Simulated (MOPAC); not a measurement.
# How the settings of MOPAC move a run on LaCuS2

Simulated with MOPAC 23.2.5. This is a test of settings. The cell was built from a prototype and was relaxed with r2SCAN in plane waves (unnamed code). It may be hypothetical. All runs are without spin polarisation.

The symmetry is R-3m (No. 166, trigonal); conventional cell a = 4.132 Å, c = 17.109 Å, 21.08 Å³ an atom. Around Cu lie 6 S at 2.70 Å; around La lie 6 S at 2.87 Å; around S lie 3 Cu at 2.70 Å and 3 La at 2.87 Å.

The base run uses PM7 on a cluster of 108 atoms.

```
PM7 1SCF GRADIENTS AUX(PRECISION=6) THREADS=1
crystal as a cluster of 3x3x1 conventional cells

Cu 2.065990 1 1.192800 1 5.703065 1
La 0.000000 1 -0.000000 1 8.554597 1
S 0.000000 1 -0.000000 1 4.442565 1
S 0.000000 1 -0.000000 1 12.666629 1
Cu -0.000000 1 4.771199 1 5.703065 1
La -2.065990 1 3.578399 1 8.554597 1
S -2.065990 1 3.578399 1 4.442565 1
S -2.065990 1 3.578399 1 12.666629 1
Cu -2.065990 1 8.349598 1 5.703065 1
La -4.131979 1 7.156798 1 8.554597 1
S -4.131979 1 7.156798 1 4.442565 1
S -4.131979 1 7.156798 1 12.666629 1
Cu 6.197969 1 1.192800 1 5.703065 1
La 4.131979 1 -0.000000 1 8.554597 1
S 4.131979 1 -0.000000 1 4.442565 1
S 4.131979 1 -0.000000 1 12.666629 1
Cu 4.131979 1 4.771199 1 5.703065 1
La 2.065990 1 3.578399 1 8.554597 1
S 2.065990 1 3.578399 1 4.442565 1
S 2.065990 1 3.578399 1 12.666629 1
Cu 4.131979 1 2.385599 1 11.406129 1
La 2.065990 1 1.192800 1 14.257662 1
S 2.065990 1 1.192800 1 10.145630 1
[... 71 lines left out ...]
S 8.263958 1 2.385599 1 15.848694 1
S 8.263958 1 2.385599 1 6.963564 1
Cu -4.131979 1 9.542397 1 11.406129 1
La 6.197969 1 8.349598 1 14.257662 1
S 6.197969 1 8.349598 1 10.145630 1
S 6.197969 1 8.349598 1 1.260500 1
Cu -4.131979 1 7.156798 1 0.000000 1
La 6.197969 1 5.963998 1 2.851532 1
S 6.197969 1 5.963998 1 15.848694 1
S 6.197969 1 5.963998 1 6.963564 1
Cu 6.197969 1 10.735197 1 0.000000 1
La 4.131979 1 9.542397 1 2.851532 1
S 4.131979 1 9.542397 1 15.848694 1
S 4.131979 1 9.542397 1 6.963564 1
Tv 12.395938 1 0.000000 1 0.000000 1
Tv -6.197969 1 10.735197 1 0.000000 1
Tv 0.000000 1 -0.000000 1 17.109194 1
```

Command: `mopac run.mop`. It took 2.9 min on 1 thread of Arm Neoverse V2, with other jobs on the host, peak memory 0.27 GiB.

It converged with a gap of 5.88 eV. MOPAC's gap is a Hartree-Fock orbital gap, usually far wider than a measured one, and its energy is the heat of formation.

Each further run moved one setting: method (Hamiltonian); ITRY (limit on SCF cycles); cluster (size of the cluster in conventional cells). Changes are from the base run, which isn't itself converged in every setting; energies of another Hamiltonian, functional, basis or charge aren't compared.

| setting | how it ended | gap change (eV) | energy change (meV/atom) | time (s) |
| --- | --- | --- | --- | --- |
| method = MNDO | refused | – | – | 0.04 |
| method = PM6-ORG | refused | – | – | 0.04 |
| method = PM3 | refused | – | – | 0.04 |
| ITRY = 3 (poor on purpose) | not converged | – | – | 5.5 |
| cluster = 1x1x1 (poor on purpose) | refused | – | – | 0.04 |

With method = MNDO nothing was computed: the Hamiltonian has no parameters for an element here. With method = PM6-ORG nothing was computed: the Hamiltonian has no parameters for an element here. With method = PM3 nothing was computed: the Hamiltonian has no parameters for an element here. With ITRY = 3 the cycle ended unconverged. With cluster = 1x1x1 nothing was computed: the program stopped at its input check.

The end of the log, shortened, for method = MNDO:

```
  (Parameters are available if AM1 SPARKLE is used)
  (Parameters are available if PM3 SPARKLE is used)
  (Parameters are available if PM6 SPARKLE is used)
          SOME ELEMENTS HAVE BEEN SPECIFIED FOR WHICH
          NO PARAMETERS ARE AVAILABLE.  CALCULATION STOPPED.
          Parameters for some elements are missing
           Empirical Formula: Cu27 La27 S54  =   108 atoms
 *     Error and normal termination messages reported in this calculation     *
 * Parameters for some elements are missing                                   *
 * JOB ENDED NORMALLY                                                         *
 TOTAL JOB TIME:             0.01 SECONDS
 == MOPAC DONE ==
```

Spin-orbit coupling is left out.
